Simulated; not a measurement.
## Guessed and relaxed cells of SnF2

A trial structure of SnF2 was built thus: Si2W type (I4/mmm) distorted into a subgroup (Cmcm, No. 63) (largest shift (Å) 1.00). Lengths were set from tabulated atomic sizes, so they are only a guess.

POSCAR.start

```
Sn F
1.0
     2.37242   -3.99536    0.00000
     2.37242    3.99536    0.00000
     0.00000    0.00000    4.56498
Sn F
2 4
Direct
  0.84689 0.15311 0.75000
  0.15311 0.84689 0.25000
  0.21016 0.78984 0.75000
  0.54811 0.45189 0.25000
  0.45189 0.54811 0.75000
  0.78984 0.21016 0.25000
```

Computed with DFT PBE, scalar-relativistic, plane waves, PAW. Cutoff 420 eV, Gaussian smearing, Γ-centred meshes. Cell and atoms relax first on a coarse mesh and then on a converged one. In between, the cell is made exact in the group found at 0.06 Å. The steps can't lower the symmetry of their start. No spin polarisation.

POSCAR.end

```
Sn F
1.0
     2.22259   -6.18734    0.00000
     2.22259    6.18734    0.00000
     0.00000    0.00000    4.53777
Sn F
2 4
Cartesian
  2.2226 -4.6735 3.4033
  2.2226 4.6735 1.1344
  2.2226 5.4971 3.4033
  2.2226 -1.2240 1.1344
  2.2226 1.2240 3.4033
  2.2226 -5.4971 1.1344
```

The symmetry stays Cmcm (No. 63). The volume per atom grows by 44.2 %, from 14.4 to 20.8 Å³. The shortest distance goes from 1.93 Å (F–F) to 2.20 Å (Sn–F). The energy falls by about 0.81 eV/atom (the start's value is from the coarse mesh). The end is written in a standard setting, so origin, axes and order of atoms can differ from the start's.

| Item | Value |
| --- | --- |
| Volume per atom | 20.8 Å³ |
| Density | 4.2 g/cm³ |
| Formation energy | −2.207 eV/atom |
| Gap on the 6×6×6 mesh of the 6-atom cell | 3.12 eV |

Energies over the elements count from the elements' standard structures at the same level (F₂ as a molecule), with no fitted energy shifts. The references include grey tin. A negative formation energy is needed for stability but isn't enough: competing phases decide.

The last run used Gaussian smearing of 0.02 eV. Weakly bound directions are ill-defined at this level, which has no dispersion term. Kohn–Sham gaps at this level usually fall short of measured ones. Symmetry constrained the relaxation, so the result can be a saddle point. In all, the 3 runs took 12 min on 1 thread of Arm Neoverse N1, with other jobs on the host.
